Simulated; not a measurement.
## Mo3S4: Electric field gradients

The cell is a structure deposited in the COD whose atoms were relaxed with PBE, the cell held.

Space group R-3:H (No. 148); a = 9.2000, c = 10.8800 Å, γ = 120.00°.

| site | Wyckoff | site symmetry | x | y | z |
| --- | --- | --- | --- | --- | --- |
| Mo | 18f | 1 | 0.8225 | 0.8385 | 0.3894 |
| S7 | 6c | 3. | 0.0000 | 0.0000 | 0.2194 |
| S9 | 18f | 1 | 0.9690 | 0.6825 | 0.4182 |

One atom of each set is listed; the run and its k-mesh use a cell of 14 atoms with edges of 6.43, 6.43, 6.43 Å.

Level of theory: DFT, r2SCAN, plane waves and PAW, scalar-relativistic, 500 eV cutoff, Γ-centred 6×6×6 k-points, Fermi–Dirac smearing 0.05 eV.

Conventions: |V_zz| ≥ |V_yy| ≥ |V_xx|, η = (V_xx − V_yy)/V_zz, C_Q = eQV_zz/h. ν_Q = 3|C_Q|/[2I(2I − 1)].

97Mo: I = 5/2, Q = 255.0 mb; S-33: I = 3/2, Q = -69.40 mb. Nuclear quadrupole moments: year-2017 set (Pyykkö).

Q: Which values are expected at the nuclei?

A: 

| site | atoms | first shell | C_Q (MHz) | η | ν_Q (MHz) |
| --- | --- | --- | --- | --- | --- |
| Mo | 6 | 5 S at 2.42–2.45 Å; also 2 Mo at 2.71 Å | 14.1 | 0.66 | 2.11 |
| S7 | 2 | 3 Mo at 2.42 Å | 2.00 | 0.00 | 1.00 |
| S9 | 6 | 4 Mo at 2.42–2.45 Å | 7.53 | 0.91 | 3.77 |

An axis of threefold or higher order runs through S7, so V_zz lies along it and η is zero.

The largest force is 0.3 eV/Å, so the atoms aren't at the calculated equilibrium and relaxing them would move these values. With no gap above 0.1 eV, as in a metal, the gradients can converge slowly in k. Without spin–orbit coupling (the program notes it for Mo) the gradients can shift by some per cent, and by up to a factor of two, as the program warns.

Cost: the run behind this (14 atoms in its input) took 55 s (wall time) on 4 threads of Intel Xeon Platinum 8259CL (Skylake/Cascade Lake), with a peak memory of 1.8 GiB. Command: `dft run input.yaml --threads 4 --pin off --max-ram 8192MiB --backend cpu --events-out ev --progress --plain --runs-dir out`. The host was shared, so the time is rough. The program was a development build.
